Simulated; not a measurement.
Level: r2SCAN, no spin polarisation; 500 eV; 5×4×4 (shifted by 0, 0, 0.5 steps) mesh; fermi-dirac occupations (width 0.1 eV); the program, fixed geometry.

Computed maps in the lattice plane spanned by a (left to right, 4.04 Å, 12 points from zero) and c (bottom to top, 5.38 Å, 16 points from zero), 111° apart, at height 0.265 along b. The fields are smooth PAW ones with compensation charges, not the true ones near nuclei.

Valence density. Digits on a logarithmic scale: 0 up to 0.03 e/Å³, each further digit a factor of 1.6, 9 from 1.3 e/Å³ up:
```
545555544555
555666555555
556666655555
565446655445
664146654445
664466554445
666666555555
666666788755
555568999965
444589999954
334599999843
334699999643
334699997433
444567764433
444445444444
444444444444
```

ELF. Ten even steps from '0' (0.07) to '9' (0.84):
```
456788765433
468888864322
577557864223
773225764234
741715753236
741147731136
764577300026
777762133114
566413898402
342028999501
210069999400
210189997101
320168872013
531013210245
553100013455
554444444444
```

**Question.** The cell is Hf2GaSi2. Which atoms lie within 0.2 Å of this plane, and where (fractions of a and c)?

**Answer.** Si at (0.24, 0.69), Hf at (0.53, 0.32). The whole cell:
```xyz
5
Lattice="-0.0027 0.0398 4.0365 4.2351 -2.8844 1.9870 4.1571 2.7641 -1.9928" Properties=species:S:1:pos:R:3 pbc="T T T"
Si    4.1614   -0.9893    4.1389
Si    3.9788    1.1461    0.1417
Hf    6.1184   -0.1079    1.9712
Hf    2.4505    0.1240    2.0324
Ga    4.2016    2.6187   -1.8649
```

Origin: a known structure type with other elements, at an estimated volume, so it need not be a known compound. Caveats: the k mesh is coarse if the cell is a metal; atoms or cell far from equilibrium.

The run behind this (5 atoms in its input) needed 1.9 min of wall time on one thread of Arm Neoverse N1, with a peak memory of 0.66 GiB. Command: `dft run input.yaml --threads 1 --pin off --max-ram 2560MiB --backend cpu --events-out ev --progress --plain --runs-dir out`. The host was shared with other jobs. The program was a development build.
